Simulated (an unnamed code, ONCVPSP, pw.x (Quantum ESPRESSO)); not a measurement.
## pw.x on diamond Si: one setting changed

Potential: optimised norm-conserving Vanderbilt (ONCV), ONCVPSP 4.0.1.1 (patched build), PBE; core [Ne], reference 3s2 3p2; waves: 3s: rc 1.55 bohr, ncon 3, nbas 6, qcut 4.6 1/bohr, 2 projectors, debl 3.4 Ha; 3p: rc 2.30 bohr, ncon 4, nbas 8, qcut 2.9 1/bohr, 2 projectors, debl 3.6 Ha; d scattering state at 0.27 Ha: rc 1.90 bohr, ncon 4, nbas 7, qcut 4.2 1/bohr, 2 projectors, debl 3.6 Ha; local part: polynomial inside 1.50 bohr (lpopt 4, dvloc0 1 Ha); core correction: Teter function, fcfact 2.25, rcfact 1.2.

The reference run (k-mesh 8³, cutoffs 50/200 Ry, Fermi–Dirac 0.01 Ry, mixing_beta 0.4, conv_thr 1e-9, no spin) gives 0.28 GPa at 20.463 Å³/atom, where all-electron LAPW gives -0.05 GPa. This run, with its own iteration cap, changes input_dft to pbee, a wrong or extreme entry chosen on purpose.

```
&control
  calculation='scf', prefix='x', pseudo_dir='./', outdir='./tmp', tstress=.true., disk_io='none'
/
&system
  ibrav=0, nat=2, ntyp=1, ecutwfc=50, ecutrho=200, nbnd=11,
  occupations='smearing', smearing='fd', degauss=0.01, input_dft='pbee'
/
&electrons
  conv_thr=1e-09, mixing_beta=0.4, electron_maxstep=70
/
ATOMIC_SPECIES
Si 1.0 Si.UPF
CELL_PARAMETERS angstrom
  0.00000000 2.73520428 2.73520428
  2.73520428 0.00000000 2.73520428
  2.73520428 2.73520428 0.00000000
ATOMIC_POSITIONS crystal
Si 0.0000 0.0000 0.0000
Si 0.2500 0.2500 0.2500
K_POINTS automatic
8 8 8 0 0 0
```

```bash
pw.x < Si.scf.in > Si.scf.out
```

Q: How does the run end?

A: It converges in 7 iterations; the free energy moves by +35.53 eV/atom and the pressure by +59.91 GPa. The name is a misspelling that pw.x reads only in part, so most of exchange and correlation is missing and the result is not meaningful.

```
Exchange-correlation= PBEE
     Message from routine setup:
     using ibrav=0 with symmetry is DISCOURAGED, use correct ibrav instead
     lattice parameter (alat)  =       7.3098  a.u.
     unit-cell volume          =     276.1823 (a.u.)^3
     number of electrons       =         8.00
     number of Kohn-Sham states=           11
     kinetic-energy cutoff     =      50.0000  Ry
     charge density cutoff     =     200.0000  Ry
     scf convergence threshold =      1.0E-09
     Exchange-correlation= PBEE
     number of k points=    29  Fermi-Dirac smearing, width (Ry)=  0.0100
     iteration #  1     ecut=    50.00 Ry     beta= 0.40
     total energy              =     -10.97260060 Ry
     estimated scf accuracy    <       0.02641782 Ry
     iteration #  2     ecut=    50.00 Ry     beta= 0.40
     total energy              =     -10.96760091 Ry
     estimated scf accuracy    <       0.00687742 Ry
     iteration #  3     ecut=    50.00 Ry     beta= 0.40
     total energy              =     -10.96832279 Ry
     estimated scf accuracy    <       0.00012119 Ry
     iteration #  4     ecut=    50.00 Ry     beta= 0.40
     total energy              =     -10.96835742 Ry
     estimated scf accuracy    <       0.00000023 Ry
     iteration #  5     ecut=    50.00 Ry     beta= 0.40
     total energy              =     -10.96835787 Ry
     estimated scf accuracy    <       0.00000006 Ry
     iteration #  6     ecut=    50.00 Ry     beta= 0.40
     total energy              =     -10.96835787 Ry
     estimated scf accuracy    <       0.00000001 Ry
     iteration #  7     ecut=    50.00 Ry     beta= 0.40
     the Fermi energy is    15.9836 ev
!    total energy              =     -10.96835787 Ry
     estimated scf accuracy    <          2.9E-11 Ry
     smearing contrib. (-TS)   =      -0.00217011 Ry
     The total energy is F=E-TS. E is the sum of the following terms:
     one-electron contribution =       4.96062018 Ry
     hartree contribution      =       0.75685535 Ry
     xc contribution           =      -0.00880919 Ry
     ewald contribution        =     -16.67485410 Ry
     convergence has been achieved in   7 iterations
          total   stress  (Ry/bohr**3)                   (kbar)     P=      601.90
     Message from routine punch:
     Nothing written, as per user request (disk_io='none')
```

The run took about 15 s on one core of a shared host (Neoverse-N1, 64 threads, 124 GiB, load 57).

The version of Quantum ESPRESSO was 7.5.
